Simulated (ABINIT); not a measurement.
A calculation with ABINIT 10.8.3 (patched build) of MgSe (native input, structure from a POSCAR):

The input run.abi:

```
pp_dirpath "./"
pseudos "Mg.GGA_PBE-JTH.xml, Se.GGA_PBE-JTH.xml"

structure "poscar:POSCAR"
natom 2

ecut 19.0
pawecutdg 38.0
pawxcdev 0

kptopt 1
ngkpt 7 7 10
nshiftk 1
shiftk 0.0 0.0 0.0

ixc 11

nband 12
occopt 3
tsmear 0.05 eV

nstep 100
tolvrs 1.0e-9

iomode 3
prtwf 0
prtden 0
prteig 0
prtebands 0
enunit 1
```

Contents of POSCAR:

```
MgSe
1.0
    4.4902595100      0.0000000000      0.0000000000
   -2.2451297500      3.8886788000      0.0000000000
    0.0000000000      0.0000000000      2.7588116000
Mg Se
1 1
Direct
    0.0000000000      0.0000000000      0.0000000000  Mg
    0.6666666700      0.3333333300      0.5000000000  Se
```

Potentials or basis: JTH PAW PBE v2.0.

Run with:

```bash
$ abinit run.abi > log 2>&1
```

The cell was built by a generator and needn't be a form met in nature.

Question: Write the same calculation in another form: ASE script, structure from a P1 CIF.

Answer: As run:

The input run.py:

```python
import json, os
import numpy as np
from ase.units import GPa
from ase.calculators.abinit import Abinit, AbinitProfile
from ase.io import read

atoms = read('MgSe.cif')

profile = AbinitProfile(command='abinit', pp_paths=[os.path.abspath('pseudos')])
params = dict(
    pps='pawxml', xc='PBE',
    ecut=517.0163,
    pawecutdg=1034.0327,
    pawxcdev=0,
    kptopt=1,
    ngkpt=[7, 7, 10],
    nshiftk=1,
    shiftk=[0.0, 0.0, 0.0],
    ixc=11,
    nband=12,
    occopt=3,
    tsmear=0.05,
    nstep=100,
    tolvrs=1e-09,
    prtwf=0,
    prtden=0,
)

atoms.calc = Abinit(profile=profile, directory='run', **params)
energy = atoms.get_potential_energy()
forces = atoms.get_forces()
stress = atoms.get_stress()
print(f'energy {energy:.6f} eV')
print('forces (eV/A)')
print(np.round(forces, 5))
print('stress (GPa, Voigt, tension positive)', np.round(stress / GPa, 4))
json.dump(dict(energy=energy, forces=forces.tolist(), stress=stress.tolist(), cell=atoms.cell.tolist(), frac=atoms.get_scaled_positions(wrap=False).tolist()), open('results.json', 'w'))
```

Contents of MgSe.cif:

```cif
data_MgSe
_cell_length_a 4.49025951
_cell_length_b 4.49025950
_cell_length_c 2.75881160
_cell_angle_alpha 90.00000000
_cell_angle_beta 90.00000000
_cell_angle_gamma 119.99999998
_space_group_name_H-M_alt 'P1'
_space_group_name_Hall 'P 1'
_space_group_IT_number 1
loop_
_space_group_symop_operation_xyz
'x,y,z'
loop_
_atom_site_label
_atom_site_type_symbol
_atom_site_symmetry_multiplicity
_atom_site_Wyckoff_symbol
_atom_site_fract_x
_atom_site_fract_y
_atom_site_fract_z
_atom_site_occupancy
Mg1 Mg 1 a 0.0000000000 0.0000000000 0.0000000000 1
Se1 Se 1 a 0.6666666700 0.3333333300 0.5000000000 1
```

Potentials or basis: JTH PAW PBE v2.0.

The run is started by

```bash
$ python run.py
```

Both were run:

|  | native input, structure from a POSCAR | ASE script, structure from a P1 CIF |
| --- | --- | --- |
| Pressure | 2.6 GPa | 2.6 GPa |
| Band gap on the k mesh | none (metal or under the smearing width) | none (metal or under the smearing width) |
| Valence electrons inside the program's atomic spheres | Mg 8.21; Se 3.91 | Mg 8.21; Se 3.91 |

Keys that steer only the numerical path or the files written may differ.

Timing: of two timed runs behind this (PBE single point; inputs of 2 atoms), the shorter needed 20 s of wall time and the longer 21 s, on one thread of Arm Neoverse V2. The hosts were shared with other jobs, which can slow a run.
